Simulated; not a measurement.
**Equation of state of palladium, omega (AlB2-type)**

Method: DFT, LDA (PW92), plane waves (420 eV) with PAW, scalar-relativistic. The PAW files were generated under PBE, with cores re-solved for the functional.

The cell is scaled uniformly from the relaxed one, with fractional coordinates and shape fixed. Energies are extrapolated to zero smearing, pressures are those at the given smearing. Magnetic state: non-magnetic.

| V (Å³/atom) | E − E₀ (meV/atom) | P (GPa) |
| --- | --- | --- |
| 12.716 | 184.6 | 39.03 |
| 13.294 | 74.9 | 22.71 |
| 13.872 | 17.2 | 10.03 |
| 14.450 | 0.0 | 0.17 |
| 15.028 | 14.1 | -7.48 |
| 15.606 | 52.5 | -13.38 |
| 16.184 | 109.7 | -17.90 |

**Question.** Fit a third-order Birch-Murnaghan equation.

**Answer.** V₀ = 14.45 Å³/atom, B₀ = 216 GPa, B₀′ = 5.3.

Timing: 7 timed runs behind this (inputs of 3 atoms) took 15 to 19 s of wall time each (median 18 s), on 2 threads of Arm Neoverse V1. The hosts were shared, and the program was a development build.
